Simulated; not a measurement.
LiMo₂: from a trial structure to a relaxed crystal

Method: DFT PBE, scalar-relativistic, plane waves, PAW. Cutoff 420 eV, Γ-centred k mesh, Gaussian smearing, no spin polarisation in the final step.

The start puts LiMo₂ on the beta-cristobalite structure type (Fd-3m, No. 227), with Li in place of Si, Mo in place of O, at a guessed volume.

```yaml
crystal:
  lattice:
    - [0.00000, 3.82605, 3.82605]
    - [3.82605, 0.00000, 3.82605]
    - [3.82605, 3.82605, 0.00000]
  atoms:
    - { symbol: Li, position: [0.50000, 0.50000, 0.50000] }
    - { symbol: Li, position: [0.75000, 0.75000, 0.75000] }
    - { symbol: Mo, position: [0.62500, 0.62500, 0.62500] }
    - { symbol: Mo, position: [0.12500, 0.62500, 0.62500] }
    - { symbol: Mo, position: [0.62500, 0.62500, 0.12500] }
    - { symbol: Mo, position: [0.62500, 0.12500, 0.62500] }
```

Steps on the 4×4×4 mesh (6 atoms). 10 of 10 steps are shown, and the free energy counts from the last. Trial steps that were taken back and renewals of the plane-wave basis can be among the rows.

```csv
step,ΔF (meV/atom),V (Å³/atom),P (GPa)
1,1487.8,18.67,50.04
2,794.5,21.60,28.65
3,367.0,24.75,15.80
4,128.5,28.29,6.44
5,64.1,31.36,0.63
6,63.4,31.76,-0.02
7,16.5,31.76,2.24
8,3.0,33.17,0.88
9,0.2,34.16,0.11
10,0.0,34.16,0.10
```

A final relaxation ran on a 8×8×8 mesh. The relaxed crystal, Fd-3m (No. 227):

```
Li Mo
1.0
     0.00000    4.68846    4.68846
     4.68846    0.00000    4.68846
     4.68846    4.68846    0.00000
Li Mo
2 4
Direct
  0.50000 0.50000 0.50000
  0.75000 0.75000 0.75000
  0.62500 0.62500 0.62500
  0.12500 0.62500 0.62500
  0.62500 0.62500 0.12500
  0.62500 0.12500 0.62500
```

```
Volume per atom          : 34.35 Å³
Density                  : 3.20 g/cm³
Energy over the elements : 4.53 eV/atom
Gap on the 8×8×8 mesh    : 0 eV (a metal)
```

The zero of energy is the elements' standard structures at the same level; no fitted shifts are applied.

The final run used a 8×8×8 mesh on its 6-atom cell and 0.10 eV smearing. The k mesh leaves about 4 meV/atom of noise in metals.

A structure relaxed within its symmetry needn't be a true minimum.

Cost: 3 runs of about 1.4 core-minutes in all, on Arm Neoverse V1 (shared hosts).